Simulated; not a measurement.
# Thickness series of a W/AlN/W junction, part 3 of 7

How fast does the current through W/AlN/W fall with each added layer? Both electrodes are W bcc(001); the barrier is AlN zinc blende(001) (N and N faces). In the first transport cell, after relaxation, the nearest pair of electrode and barrier is W–N at 2.52 Å, at a slant, at the lower face and W–N at 2.52 Å, at a slant, at the upper one. All share a net of side 3.17 Å, which strains the lower electrode by +0.0 % and the barrier by +1.9 %, against typed lattice constants near PBE's. The first steps treat the bulk electrodes alone.

PBE DFT, plane waves, PAW files (the session's first sound run).

So far. Step 3 (Relaxing the interfaces): The largest force component on a free atom ends at 0.0091 eV/Å. At one or more of this run's solves the program warned of density in the dipole ramp over its bound, where dipole, forces and levels can be off.

### 4. Transmission over a wide range of energy

This step: PBE DFT, plane waves, PAW files; ballistic transmission by layer matching between semi-infinite leads.

System of this step: W/AlN/W. The cell holds 31 atoms: 22 W, 5 N and 4 Al. Its edges and angles: a = 3.170 Å, b = 3.170 Å, c = 56.897 Å, α = 90.0°, β = 90.0°, γ = 90.0°. Regions: left electrode, 11 atoms (11 W); barrier, 9 atoms (5 N and 4 Al); right electrode, 11 atoms (11 W). Vacuum lies along c.

The relaxed core is set between ideal electrode layers (this cell holds 9 atomic planes between the electrodes; where that differs from the relaxed slab, whole periods were copied in or cut out without a new relaxation), which the solver continues as semi-infinite leads. A wide energy window on a coarse mesh (10×10) shows where the Fermi level lies against the barrier's bands; the projected density of states shows how far the metals' states reach in.

The input, input.yaml:

```yaml
crystal:
  lattice:
    - [3.17, 0.0, 0.0]
    - [0.0, 3.17, 0.0]
    - [0.0, 0.0, 56.896960436]
  atoms:
    - { symbol: W, position: [0.0, 0.0, 0.1230294193] }
    - { symbol: W, position: [0.5, 0.5, 0.1510975489] }
    - { symbol: W, position: [0.0, 0.0, 0.1791656786] }
    - { symbol: W, position: [0.5, 0.5, 0.2072338083] }
    - { symbol: W, position: [0.0, 0.0, 0.235301938] }
    - { symbol: W, position: [0.5, 0.5, 0.2633700676] }
    - { symbol: W, position: [0.0, 0.0, 0.2914381973] }
    - { symbol: W, position: [0.5, 0.5, 0.319506327] }
    - { symbol: W, position: [0.0, 0.0, 0.3475744567] }
    - { symbol: W, position: [0.5, 0.5, 0.3756425864] }
    - { symbol: W, position: [0.0, 0.0, 0.4016921772] }
    - { symbol: "N", position: [0.5, 0.5, 0.4219654193] }
    - { symbol: Al, position: [0.5, 0.0, 0.4428862313] }
    - { symbol: "N", position: [0.0, 0.0, 0.4621198834] }
    - { symbol: Al, position: [0.0, 0.5, 0.4811028082] }
    - { symbol: "N", position: [0.5, 0.5, 0.499999999] }
    - { symbol: Al, position: [0.5, 0.0, 0.5188971902] }
    - { symbol: "N", position: [0.0, 0.0, 0.5378801166] }
    - { symbol: Al, position: [0.0, 0.5, 0.557113769] }
    - { symbol: "N", position: [0.5, 0.5, 0.5780345792] }
    - { symbol: W, position: [0.0, 0.0, 0.5983078217] }
    - { symbol: W, position: [0.5, 0.5, 0.6243574136] }
    - { symbol: W, position: [0.0, 0.0, 0.6524255433] }
    - { symbol: W, position: [0.5, 0.5, 0.680493673] }
    - { symbol: W, position: [0.0, 0.0, 0.7085618027] }
    - { symbol: W, position: [0.5, 0.5, 0.7366299324] }
    - { symbol: W, position: [0.0, 0.0, 0.764698062] }
    - { symbol: W, position: [0.5, 0.5, 0.7927661917] }
    - { symbol: W, position: [0.0, 0.0, 0.8208343214] }
    - { symbol: W, position: [0.5, 0.5, 0.8489024511] }
    - { symbol: W, position: [0.0, 0.0, 0.8769705807] }
kpoints:
  mp_grid: { grid: [8, 8, 1] }
scf:
  occupations: { method: fermi_dirac, width: 0.1 }
  max_iter: 150
hamiltonian:
  xc: pbe
output:
  transmission:
    kmesh: [10, 10]
    e_range: [-4, 2]
    de: 0.1
    leads: [[4, 5], [25, 26]]
  dos: { projected: true, e_range: [-6, 5], de: 0.05 }
  write_potential: true
  write_density: true
  volumetric_format: npy
  elf: true
```

Launch:

```console
$ dft run input.yaml --threads 4 --pin off --max-ram 12288MiB --backend cpu --events-out ev --progress --plain --runs-dir out
```

Numbers of over 12 decimals in the logs are rounded to 6 here.

The log of the run:

```text
[...]
Crystal: 31 atoms, lattice volume = 571.752 Å³
Basis set: ecut = 420 eV, 11247 PW (Γ)
Bands: 207, of which v1, the nominal top of the filled ones, is band 173 counted from 1 (172 counted from 0)
Symmetry: 8 space group operations
[...]
k-points: 15 of 64
[...]
SCF iter   1: F=—  HF=-232536.431360 eV  |F-HF|=—  |Δ(HF+E_count)|=         —  Δρ=8.91e-3  dr2=2.08e1  ethr=1.77e-3  ⟨swp⟩=7.8  Hψ=14146  notcnv=0
[...]
SCF iter  10: F=-232536.200735 eV  HF=-232536.200735 eV  |F-HF|=8.88e-9  |Δ(HF+E_count)|=   2.53e-9  Δρ=1.01e-6  dr2=1.85e-8  ethr=2.90e-11  ⟨swp⟩=7.8  Hψ=8709  notcnv=0
SCF 1 converged in 10 iterations: F = -232536.200735 eV  dr2 = 1.85e-8
[...]
transmission: 238 of 2376 steps passed
transmission: 476 of 2376 steps passed
[...]
transmission: 2376 of 2376 steps passed
WARN: The output density's exchange-correlation potential varies sharply where the density is thin. Do not read a vacuum level from v_tot or v_xc, or from such a field of the output density. On a cell that repeats whose density bears no net charge and no dipole along the vacuum's axis use v_es (v_loc + v_h of the components); under efield.dipole_correction with no amplitude use v_es + v_field, which holds any externa [...]
SCF converged after 10 iterations
Free energy (F): -232536.200735 eV
[...]
Internal energy: -232535.676896 eV  (E = F + TS)
E sigma→0 (E₀):  -232535.938815 eV
Entropy (-TS):   -0.523839 eV (-16.898 meV/atom)
Fermi energy:    14.442283 eV
[...]
--- Band table (eV; the first three rows and the last of 15) ---
  k-point 0: bands = [... 169 lower, 13.8321, 13.9178, 13.9178, 14.1859, 14.1862, 14.2613, 14.2613, 14.2770, ... 30 higher]
  k-point 1: bands = [... 169 lower, 13.8696, 14.2584, 14.2704, 14.3340, 14.3371, 14.5130, 14.5396, 14.5608, ... 30 higher]
  k-point 2: bands = [... 169 lower, 14.0577, 14.0850, 14.1590, 14.3598, 14.4044, 14.7587, 14.7619, 14.8199, ... 30 higher]
  k-point 14: bands = [... 169 lower, 14.7590, 14.7590, 14.8843, 16.1579, 16.3654, 16.3654, 16.5546, 16.6069, ... 30 higher]
--- Transmission ---
  basis      : 89 plane waves across, 66 finite elements along
  points     : 36, standing for a mesh of 10 x 10
  energies   : 61 from -4.000000 to 2.000000 eV about the Fermi level, 0.100000 eV apart; the leads are filled to 0.000000 eV, and channels, transmission and decay are at 0.000000 eV
  crystal 0  : W1, at the sites [4, 5], period 1.5970 Å, over 15.97 Å; its Hamiltonian steps by up to 67.2 meV: too much for a lead, lay more layers or, if its atoms are ordered, name the step of that order
    offset         : up to 0.0000 Å between an atom of the period and one for which it stands
    channels       : 1.260000e0 a spin
    conductance    : none, the energies end too early or step too widely for 300 K: set another output.transmission.e_range or a lower de, or, where they end at an eighth of basis.ecutwfc, a higher one
    slowest decay  : 0.0547 /Å at (0.2000, 0.3000)
[...]
channels       : 1.260000e0 a spin
[...]
slowest decay  : 0.0557 /Å at (0.2000, 0.3000)
  junction   : crystal 0 to crystal 1, 14.88 to 41.81 Å
    transmission   : 7.306292e-4 a spin
[...]
```

Run time: 2.6 min. Hardware: 4 threads of Intel Xeon Platinum 8559C (Emerald Rapids), shared host; peak memory 3.5 GiB.

This step gave:

```yaml
free_energy: -232536.2007 eV
fermi_energy: 14.44 eV
level_to_which_the_leads_are_filled: 0 eV from the Fermi level
transmission_at_the_fermi_level_a_spin_zone_mean: 7.31e-4
channels_of_the_lower_lead: 1.26
channels_of_the_upper_lead: 1.26
potential_step_in_the_lower_lead: 67.2 meV
potential_step_in_the_upper_lead: 30.3 meV
```

One spin. The transmission, zone mean by energy, zero at the Fermi level:

| energy (eV) | transmission, zone mean |
| --- | --- |
| -4.00 | 0.184 |
| -3.90 | 0.196 |
| -3.70 | 0.237 |
| -3.40 | 0.126 |
| -3.10 | 0.0231 |
| -2.90 | 0.0286 |
| -2.60 | 0.0186 |
| -2.30 | 0.00134 |
| -2.00 | 0.00398 |
| -1.70 | 0.00108 |
| -1.40 | 5.3e-4 |
| -1.10 | 2.6e-4 |
| -0.90 | 4.2e-4 |
| -0.60 | 8.7e-4 |
| -0.30 | 3.1e-4 |
| 0.00 | 7.3e-4 |
| 0.30 | 0.00876 |
| 0.60 | 0.00564 |
| 0.90 | 0.0534 |
| 1.10 | 0.0572 |
| 1.20 | 0.0679 |
| 1.40 | 0.0191 |
| 1.70 | 0.0718 |
| 2.00 | 0.0932 |

One spin. The open channels, zone mean by energy, zero at the Fermi level:

```csv
energy (eV),lower lead,upper lead
-4.00,0.87,0.87
-3.80,0.79,0.79
-3.60,0.75,0.75
-3.40,1.69,1.69
-3.20,2.21,2.13
-3.00,2.01,2.17
-2.80,2.11,2.11
-2.60,2.11,2.11
-2.30,2.11,2.11
-2.10,3.03,3.03
-1.90,3.27,3.27
-1.70,2.71,2.71
-1.50,2.11,2.11
-1.30,1.75,1.75
-1.10,1.5,1.5
-0.90,1.34,1.34
-0.70,1.38,1.38
-0.50,1.18,1.18
-0.30,0.94,0.94
-0.10,1.18,1.18
0.00,1.26,1.26
0.10,1.34,1.34
0.30,1.54,1.54
0.60,1.74,1.74
0.80,2.16,2.16
1.00,2.4,2.4
1.20,2.48,2.48
1.40,2.72,2.72
1.60,2.68,2.68
1.80,2.6,2.6
2.00,2.56,2.56
```

Transmission over k1 and k2. At 0.0000 eV from the Fermi level; zeros and values more than six decades under the largest are shown at that floor.

log10 of the mean of each cell; the least values stand at a floor. Values, 10 rows by 10 columns:
```
-7.9 -7.9 -7.9 -7.9 -5.0 -7.0 -5.0 -7.9 -7.9 -7.9
-7.9 -7.9 -7.9 -7.9 -3.9 -3.2 -3.9 -7.9 -7.9 -7.9
-7.9 -7.9 -7.9 -3.1 -4.8 -6.9 -4.8 -3.1 -7.9 -7.9
-4.0 -5.0 -3.9 -4.8 -2.7 -1.9 -2.7 -4.8 -3.9 -5.0
-3.8 -7.0 -3.2 -6.9 -1.9 -1.9 -1.9 -6.9 -3.2 -7.0
-4.0 -5.0 -3.9 -4.8 -2.7 -1.9 -2.7 -4.8 -3.9 -5.0
-7.9 -7.9 -7.9 -3.1 -4.8 -6.9 -4.8 -3.1 -7.9 -7.9
-7.9 -7.9 -7.9 -7.9 -3.9 -3.2 -3.9 -7.9 -7.9 -7.9
-7.9 -7.9 -7.9 -7.9 -5.0 -7.0 -5.0 -7.9 -7.9 -7.9
-5.8 -7.9 -7.9 -7.9 -4.0 -3.8 -4.0 -7.9 -7.9 -7.9
```
Columns: k1 (b1) from -0.5 to 0.4; rows upwards: k2 (b2) from -0.5 to 0.4.

Open channels of the lower lead over k1 and k2. At 0.0000 eV from the Fermi level.

Values, 10 rows by 10 columns:
```
0.00 0.00 0.00 0.00 1.00 2.00 1.00 0.00 0.00 0.00
0.00 0.00 0.00 0.00 1.00 3.00 1.00 0.00 0.00 0.00
0.00 0.00 0.00 1.00 2.00 2.00 2.00 1.00 0.00 0.00
4.00 1.00 1.00 2.00 4.00 4.00 4.00 2.00 1.00 1.00
4.00 2.00 3.00 2.00 4.00 4.00 4.00 2.00 3.00 2.00
4.00 1.00 1.00 2.00 4.00 4.00 4.00 2.00 1.00 1.00
0.00 0.00 0.00 1.00 2.00 2.00 2.00 1.00 0.00 0.00
0.00 0.00 0.00 0.00 1.00 3.00 1.00 0.00 0.00 0.00
0.00 0.00 0.00 0.00 1.00 2.00 1.00 0.00 0.00 0.00
2.00 0.00 0.00 0.00 4.00 4.00 4.00 0.00 0.00 0.00
```
Columns: k1 (b1) from -0.5 to 0.4; rows upwards: k2 (b2) from -0.5 to 0.4.

Projected DOS an atom over height of the atomic layer and energy from the Fermi level. Layers: W W W W W W W W W W W N Al N Al N Al N Al N W W W W W W W W W W W; projections on atoms miss part of the total, and the computed bands can run out at the top of the range; a column is the mean of 2 neighbouring layers, the last of those left over.

Values in states/eV, 22 rows by 16 columns, each cell a mean:
```
1.58 1.28 1.00 1.10 1.27 0.83 0.10 0.06 0.08 0.21 1.22 1.38 1.00 1.05 1.25 2.02
1.10 0.74 0.88 0.81 0.89 0.57 0.08 0.04 0.04 0.17 0.88 0.87 0.86 0.78 0.81 1.36
1.05 0.67 0.74 0.68 0.66 0.53 0.05 0.01 0.02 0.14 0.71 0.69 0.73 0.70 0.70 1.40
0.83 0.54 0.67 0.69 0.60 0.97 0.09 0.02 0.04 0.31 0.96 0.66 0.69 0.63 0.53 1.17
0.90 0.36 0.37 0.42 0.48 0.81 0.11 0.03 0.06 0.24 0.84 0.45 0.40 0.37 0.40 1.42
1.64 0.45 0.30 0.29 0.52 0.95 0.11 0.03 0.07 0.21 1.06 0.42 0.32 0.32 0.49 2.76
1.27 0.39 0.31 0.32 0.40 0.58 0.06 0.02 0.03 0.12 0.69 0.38 0.31 0.36 0.47 1.93
0.73 0.44 0.43 0.41 0.38 0.50 0.05 0.01 0.03 0.12 0.62 0.42 0.38 0.45 0.45 0.95
0.87 0.76 0.67 0.66 0.46 0.36 0.03 0.01 0.02 0.09 0.55 0.49 0.68 0.73 0.74 1.00
1.17 1.29 1.24 1.09 0.76 0.35 0.03 0.01 0.02 0.09 0.65 0.90 1.16 1.31 1.18 1.26
1.30 1.57 1.72 1.67 1.12 0.48 0.04 0.01 0.03 0.10 0.90 1.42 1.72 1.64 1.37 1.41
1.32 1.14 1.19 1.32 1.29 0.54 0.06 0.03 0.05 0.14 1.01 1.37 1.26 1.09 1.32 1.26
1.45 1.29 1.19 1.21 1.34 0.62 0.09 0.06 0.09 0.18 1.06 1.31 1.19 1.29 1.40 1.34
1.07 1.44 1.56 1.39 1.38 0.70 0.33 0.45 0.32 0.26 1.16 1.39 1.44 1.54 1.42 0.68
0.62 1.18 1.48 1.63 1.70 0.80 0.66 0.84 0.67 0.34 1.38 1.65 1.62 1.35 0.95 0.38
1.02 0.52 0.41 0.51 0.86 0.63 0.92 1.29 0.94 0.40 0.83 0.61 0.45 0.42 0.91 0.83
1.11 0.69 0.49 0.50 0.67 0.77 0.68 0.75 0.71 0.51 0.68 0.62 0.41 0.58 0.94 1.12
0.62 1.01 1.00 0.85 0.78 0.90 0.94 0.81 0.99 0.70 0.69 0.83 0.94 0.97 0.95 0.45
0.62 1.07 1.17 1.16 0.91 0.80 0.65 0.52 0.67 0.59 0.76 1.03 1.21 1.11 0.97 0.35
0.49 0.86 0.80 0.83 0.84 0.79 0.48 0.31 0.48 0.57 0.71 0.86 0.80 0.81 0.82 0.29
0.37 0.71 0.67 0.71 0.73 0.63 0.48 0.33 0.46 0.47 0.65 0.72 0.69 0.69 0.61 0.22
0.31 0.62 0.67 0.61 0.64 0.58 0.31 0.36 0.31 0.44 0.56 0.62 0.65 0.66 0.49 0.20
```
Columns: height of the atomic layer (Å) from 7.8 to 49.9 (not evenly spaced); rows upwards: energy from the Fermi level (eV) from -6 to 1.7.

Valence density in the ca plane at fractional y = 0.000, with atoms of W and Al and N within 0.2 Å of it. It is the smooth field of the valence electrons, not physical close to the nuclei.

Values in e/Å³, 5 rows by 16 columns, each cell a mean:
```
1.5 3.9 0.5 0.8 4.1 0.9 0.7 4.1 1.2 0.2 1.5 1.5 0.1 0.1 0.7 2.1
0.4 0.6 0.3 0.3 0.7 0.3 0.3 0.7 0.3 0.2 0.4 0.3 0.1 0.1 0.2 0.4
0.3 0.3 0.3 0.3 0.3 0.3 0.3 0.3 0.2 0.1 0.1 0.1 0.1 0.1 0.1 0.2
0.6 1.3 0.3 0.4 1.4 0.4 0.4 1.4 0.4 0.2 0.6 0.5 0.1 0.1 0.4 0.7
1.9 4.4 0.6 1.1 4.7 1.2 0.9 4.7 1.6 0.2 1.8 2.0 0.1 0.1 0.9 2.8
```
Columns run along c (16.0 Å, from fractional 0.27 to 0.55 of the cell), rows up along a (3.2 Å). Atoms in or near the plane, at fractional coordinates: W at (0.29, 0.00), W at (0.35, 0.00), W at (0.40, 0.00), Al at (0.44, 0.50), N at (0.46, 0.00), Al at (0.52, 0.50), N at (0.54, 0.00).

Electrostatic potential energy in the ca plane at fractional y = 0.000, with atoms of W and Al and N within 0.2 Å of it. With pseudopotentials it is smooth inside the atoms' cores, unlike the true potential.

Ten even steps from '0' (-53 eV) to '9' (17 eV), each cell a mean:
```
95127999999985127999973001599851003799841014
88789999998788789999986335899975346899974347
77899999987777899999998888999998889999998889
87899999977887899999999999999999999999999999
87899999977877899999999999999999999999999999
78899999987778899999997667899987668999986668
87458999999887458999984113799863125899852125
94006999999983017999972001589840003799830003
```
Columns run along c (16.0 Å, from fractional 0.45 to 0.73 of the cell; values clipped at the 3rd and 97th percentile), rows up along a (3.2 Å). Atoms in or near the plane, at fractional coordinates: N at (0.46, 0.00), Al at (0.52, 0.50), N at (0.54, 0.00), W at (0.60, 0.00), W at (0.65, 0.00), W at (0.71, 0.00).

ELF in the ca plane at fractional y = 0.000, with atoms of W and Al and N within 0.2 Å of it. It is the smooth field of the valence electrons, not physical close to the nuclei.

Ten even steps from '0' (0.02) to '9' (0.87), each cell a mean:
```
89568731002698568622237647434247466234156475
89987410011499987311114664345335653355335653
27753000110027753000001123455432113455532123
00210000110000210000001245544454345544554345
03431000110003431000001134554443224544543234
69975200110169975200111343355432332455422322
89888620001699888521226776334237775244247774
88238841002697249632337317523146146233155155
```
Columns run along c (16.0 Å, from fractional 0.45 to 0.73 of the cell), rows up along a (3.2 Å). Atoms in or near the plane, at fractional coordinates: N at (0.46, 0.00), Al at (0.52, 0.50), N at (0.54, 0.00), W at (0.60, 0.00), W at (0.65, 0.00), W at (0.71, 0.00).

At the Fermi level the transmission is 7.3e-4, as a zone mean for one spin on this coarse mesh. At the Fermi level the layers of this cell's barrier hold from 0.024 to 0.28 states an eV and atom. In the worse lead the potential repeats within 67 meV, which the program flags as too much for a lead, so G carries that doubt.

(Continued in part 4 of 7.)

[Logs are printed without paths, hosts, clocks, repeated set-up lines and the standing remarks that a program may print on its own settings, such as how far it seeks lower states.]

[Hosts, paths, dates, database ids (printed as entryN), source tags and the programs' standing remarks are cut or masked in the printed files.]
